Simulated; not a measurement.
An input:

```yaml
crystal:
  lattice:
    - [5.713045684, 0.0, 0.0]
    - [-2.856522842, 4.9476426953, 0.0]
    - [0.0, 0.0, 3.4710006053]
  atoms:
    - { symbol: Pb, position: [0.0, 1.0, 0.0] }
    - { symbol: Pb, position: [0.3333333333, 0.6666666667, 0.5] }
    - { symbol: Pb, position: [0.6666666667, 0.3333333333, 0.5] }
hamiltonian:
  xc: lda
  pseudopotentials:
    kind: paw
    paw:
      Pb: "pseudopotentials/Pb.paw"
basis:
  ecutwfc: 420
  fft_grid_basis: typed
kpoints:
  mp_grid: { grid: [8, 8, 11], shift: [0, 0, 0] }
magnetization:
  spin_polarized: false
scf:
  occupations: { method: fermi_dirac, width: 0.1 }
  lower_state_search: "off"
output:
  stress: true
  write_density: true
  write_potential: true
  elf: true
  volumetric_format: npy
```

and its output:

```
Warning: the record states the generating functional pbe (its physics header spells it `PBE`), which answers neither for hamiltonian.xc's functional nor for the lda family's — results may be inconsistent (PPs are generated against a specific XC)
Engine: dft, aarch64-unknown-linux-gnu
Pseudopotentials: kind: paw
Pseudopotential: Pb, paw, valence charge 14, recommended cutoff 420 eV (normal) 
Functional definition: SPW92
  exchange = slater_x
  correlation = pw_c
Crystal: 3 atoms, lattice volume = 98.112 Å³
Basis set: ecut = 420 eV, 1895 PW (Γ)
Bands: 26, of which v1, the nominal top of the filled ones, is band 21 counted from 1 (20 counted from 0)
Symmetry: 24 space group operations
Space group: P6/mmm (ITA 191), of the structure as read, at distance tolerance 4.6e-5 Å
k-points: 60 of 704
Non-local potential: Pb, projectors of the file, l = 0: 2, l = 1: 2, l = 2: 2, l = 3: 2
PAW form: soft (Blöchl's): semilocal exchange-correlation on the pseudo side does not see the compensation charge
PAW frozen core: Pb, regenerated for the run's functional, and the local potential with it (the file was generated under x = pbe(κ = 0.804, μ = 0.2195149727645171), c = pbe(β = 0.06672455060314922))
PAW one-centre angular grid: Pb, 590 points (default); XC on 64 Gauss nodes
Initial density: superposition of atomic densities (neutral atoms: chi_scale 0, normalization atom), corrected by the library's trained network
Initial wavefunctions: pseudopotential atomic-orbital guess
Functional: x = slater, c = lda
SCF iter   1: F=—  HF=-34806.814983 eV  |F-HF|=—  |Δ(HF+E_count)|=         —  Δρ=4.61e-3  dr2=1.43e-2  ethr=1.77e-3  ⟨swp⟩=7.0  Hψ=7621  notcnv=0
SCF iter   2: F=—  HF=-34806.809907 eV  |F-HF|=—  |Δ(HF+E_count)|=   5.08e-3  Δρ=2.45e-3  dr2=4.44e-3  ethr=3.41e-5  ⟨swp⟩=1.4  Hψ=2251  notcnv=0
SCF iter   3: F=—  HF=-34806.808530 eV  |F-HF|=—  |Δ(HF+E_count)|=   1.38e-3  Δρ=3.39e-4  dr2=1.71e-4  ethr=1.06e-5  ⟨swp⟩=2.0  Hψ=2565  notcnv=0
SCF iter   4: F=—  HF=-34806.808513 eV  |F-HF|=—  |Δ(HF+E_count)|=   1.62e-5  Δρ=2.16e-4  dr2=3.37e-5  ethr=4.06e-7  ⟨swp⟩=2.0  Hψ=2823  notcnv=0
SCF iter   5: F=—  HF=-34806.808502 eV  |F-HF|=—  |Δ(HF+E_count)|=   1.18e-5  Δρ=2.85e-5  dr2=1.47e-6  ethr=8.02e-8  ⟨swp⟩=2.0  Hψ=2676  notcnv=0
SCF iter   6: F=—  HF=-34806.808501 eV  |F-HF|=—  |Δ(HF+E_count)|=   2.20e-7  Δρ=9.17e-6  dr2=1.73e-7  ethr=3.49e-9  ⟨swp⟩=2.2  Hψ=2102  notcnv=0
SCF iter   7: F=-34806.808501 eV  HF=-34806.808501 eV  |F-HF|=2.39e-9  |Δ(HF+E_count)|=   4.71e-8  Δρ=1.58e-6  dr2=4.67e-9  ethr=2.38e-10  ⟨swp⟩=10.2  Hψ=11504  notcnv=0
SCF 1 converged in 7 iterations: F = -34806.808501 eV  dr2 = 4.67e-9
SCF converged after 7 iterations
Free energy (F): -34806.808501 eV
Harris-Foulkes:  -34806.808501 eV  (|F-HF|=2.39e-9)
Internal energy: -34806.767515 eV  (E = F + TS)
E sigma→0 (E₀):  -34806.788008 eV
Entropy (-TS):   -0.040986 eV (-13.662 meV/atom)
Fermi energy:    9.466021 eV
--- Per-component energies (eV) ---
  E_band       = -166.619452
  E_kinetic    = 866.045132
  E_local      = -3219.811596  (includes V_loc(G=0)·N_el)
  E_nonlocal   = 1060.834773
  E_hartree    = 1267.431144
  E_xc         = -656.283734
  E_vxc        = -399.116972  (∫ρ·V_xc dr)
  E_paw        = -30307.325200  (= ΣΔE_a)
  E_vpaw       = -1009.430425  (= ΣTr[D̂ρ^β])
  E_aug_tail   = 0.000142  (compensation charges beyond the density's cutoff)
  E_ewald      = -3817.425035
  E_core_change = -0.233141  (= ΣΔE_core)
  E_smearing   = -0.040986  (= −TS)
  E_closure    = 0.000000  (closes the sum)
  Σ components = -34806.808501   (vs F -34806.808501, Δ=0.00e0)
--- Stress (GPa, compression-positive) ---
       -4.230475      -0.000000       0.000000
       -0.000000      -4.230475       0.000000
        0.000000       0.000000      -4.770388
  P = ⅓ Tr σ = -4.4104 GPa (-44.104 kbar)
--- Band table (eV; the first three rows and the last of 60) ---
  k-point 0: bands = ["-7.6278", "-7.4879", "-7.4804", "-7.4804", "-7.4289", "-7.4289", "-7.3460", "-7.3460", "-7.3404", "-7.2574", "-7.2574", "-7.2273", "-7.2273", "-7.1538", "-7.1538", "-1.8217", "1.9131", "2.3451", "7.5636", "7.5636", "7.6788", "7.6788", "12.2415", "16.1955", "16.4566", "16.4684"]
  k-point 1: bands = ["-7.6053", "-7.4834", "-7.4834", "-7.4688", "-7.4404", "-7.4404", "-7.3460", "-7.3460", "-7.3172", "-7.2611", "-7.2611", "-7.2231", "-7.2231", "-7.1602", "-7.1602", "-1.7190", "1.9637", "2.4297", "7.6590", "7.6590", "7.7962", "7.7962", "11.2527", "15.3213", "15.5430", "16.2849"]
  k-point 2: bands = ["-7.5445", "-7.4927", "-7.4927", "-7.4694", "-7.4694", "-7.4181", "-7.3455", "-7.3455", "-7.2702", "-7.2702", "-7.2547", "-7.2162", "-7.2162", "-7.1750", "-7.1750", "-1.4126", "2.0925", "2.6794", "7.9332", "7.9332", "8.1431", "8.1431", "9.6087", "13.3473", "13.6608", "15.5671"]
  k-point 59: bands = ["-7.5334", "-7.5276", "-7.4799", "-7.4718", "-7.4425", "-7.4288", "-7.3461", "-7.3214", "-7.3167", "-7.2917", "-7.2856", "-7.2322", "-7.1001", "-7.0822", "-7.0815", "1.6928", "1.9017", "2.1230", "6.1645", "6.6734", "7.2489", "10.1334", "11.3405", "11.7016", "11.8760", "12.7493"]
```

Command:

```sh
dft run input.yaml --threads 2 --pin off --max-ram 5120MiB --backend cpu --events-out ev --progress --plain --runs-dir out
```

On 2 threads of Arm Neoverse V2 (shared host) this took about 4.8 s of wall time and 9.1 s of CPU time, with 0.4 GiB at the peak.
